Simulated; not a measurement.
Al₂InSb₃ as one 6-atom ordering (Imm2) on the zincblende lattice was put through the program (plane waves). The starting cell was estimated from covalent radii.

Structure:
```xyz
6
Lattice="-2.1519 6.4556 3.0432 2.1519 -6.4556 3.0432 2.1519 6.4556 -3.0432" Properties=species:S:1:pos:R:3 pbc="T T T"
Al    2.1519    2.1519    3.0432
Sb    0.0000    2.1519    1.5216
Al    0.0000    4.3038    0.0000
Sb    2.1519    4.3038   -1.5216
In    0.0000    0.0000    0.0000
Sb    0.0000    6.4556    1.5216
```

The output, standing remarks left out:
```
Crystal: 6 atoms, lattice volume = 169.102 Å³
Basis set: ecut = 420 eV, 3293 PW (Γ), FFT grids on a1+a2, a2+a3, a3
Bands: 39, of which v1, the nominal top of the filled ones, is band 32 counted from 1 (31 counted from 0)
Symmetry: 4 space group operations
Space group: Imm2 (ITA 44)
k-points: 46 of 216 (time reversal used)
preconditioner: auto → Resta (q_TF=auto, 2.320 Å⁻¹)  ε∞=3.4  [insulator: Δε(μ)=1.084 eV  σ=0.020 eV  ℏωp=16.7 eV]
relax step 1: F+E_penalty+E_count = -26126.46679930 eV  max|allowed force component| = 1.544e0 eV/Å  Δτ_max = 0.0000 Å  P = +8.421 GPa  Ω = 169.102 Å³
relax step 2: F+E_penalty+E_count = -26127.18890635 eV  max|allowed force component| = 4.574e-1 eV/Å  Δτ_max = 0.1950 Å  P = +0.264 GPa  Ω = 191.249 Å³
relax step 3: F+E_penalty+E_count = -26127.21774711 eV  max|allowed force component| = 3.601e-2 eV/Å  Δτ_max = 0.0625 Å  P = -0.392 GPa  Ω = 194.023 Å³
relax step 4: F+E_penalty+E_count = -26127.22029717 eV  max|allowed force component| = 1.558e-2 eV/Å  Δτ_max = 0.0091 Å  P = -0.088 GPa  Ω = 192.676 Å³
relax step 5: F+E_penalty+E_count = -26127.22062282 eV  max|allowed force component| = 7.424e-3 eV/Å  Δτ_max = 0.0043 Å  P = +0.015 GPa  Ω = 192.241 Å³
relax step 6: F+E_penalty+E_count = -26127.22063087 eV  max|allowed force component| = 1.127e-3 eV/Å  Δτ_max = 0.0011 Å  P = +0.001 GPa  Ω = 192.295 Å³
relax step 7: F+E_penalty+E_count = -26127.22638064 eV  max|allowed force component| = 1.200e-3 eV/Å  Δτ_max = 0.0000 Å  P = +0.013 GPa  Ω = 192.295 Å³  (SCF on a basis re-selected at this cell)
Free energy (F): -26127.226381 eV
Fermi energy:    6.460268 eV
--- Per-component energies (eV) ---
  E_band       = -702.193330
  E_kinetic    = 906.957511
  E_local      = -7349.803856
  E_nonlocal   = 1477.787591
  E_hartree    = 3254.071533
  E_xc         = -707.160483
  E_vxc        = -442.244599
  E_paw        = -18820.506033
  E_vpaw       = -1803.033203
  E_ewald      = -4888.572661
--- Forces (eV/Å), atoms counted from 1 ---
  atom   1  Al      0.00000      0.00080      0.00120
  atom   2  Sb      0.00000      0.00041    -0.00094
  atom   3  Al      0.00000    -0.00080      0.00120
  atom   4  Sb      0.00000    -0.00041    -0.00094
  atom   5  In      0.00000      0.00000      0.00001
  atom   6  Sb      0.00000      0.00000    -0.00053
--- Stress (GPa, compression-positive) ---
        0.010837       0.000000       0.000000
        0.000000       0.018184       0.000000
        0.000000       0.000000       0.011161
  P = ⅓ Tr σ = 0.0134 GPa (0.134 kbar)
--- Relaxed structure (6 steps of the walk, 6 accepted, 1 SCFs on fresh bases) ---
  F+E_penalty+E_count = -26127.22638064 eV   max|allowed force component| = 1.200e-3 eV/Å
  cell:  # Å, volume = 192.2950 Å³
    - [-2.247217, 6.733417, 3.177075]
    - [2.247217, -6.733417, 3.177075]
    - [2.247217, 6.733417, -3.177075]
  atoms:
    - { symbol: Al, position: [0.668180, 0.999693, 0.668487] }
    - { symbol: Sb, position: [0.434988, 0.261179, 0.173809] }
    - { symbol: Al, position: [0.331205, -0.000307, 0.331513] }
    - { symbol: Sb, position: [0.087370, 0.261179, 0.826191] }
    - { symbol: In, position: [0.000811, 0.000811, 0.000000] }
    - { symbol: Sb, position: [0.727446, 0.227446, 0.500000] }
```

Question: Write the input file that gave this output.

Answer:
```yaml
crystal:
  # lattice and atoms as above
kpoints:
  mp_grid: { grid: [6, 6, 6] }
hamiltonian:
  xc: pbe
scf:
  occupations: { method: fermi_dirac, width: 0.02 }
relax:
  f_tol: 0.005
  cell: {}
```
The relax steps with a changing cell volume need the relax block with cell. The lines shown narrow the functional down without fixing it; this is the one that was run. Keys that aren't typed take their defaults; thresholds and the kind of smearing can't be read off these lines.

Command: `dft run input.yaml --threads 4 --pin off --max-ram 6451MiB --backend cpu --events-out ev --progress --plain --runs-dir out`. Wall time 36 s on 4 threads of Arm Neoverse V2, with other jobs on the host, load about 0.5 per core; peak host memory 0.64 GiB.

The structure was generated, not taken from experiment, and needn't be the ground state; spin polarisation is off.
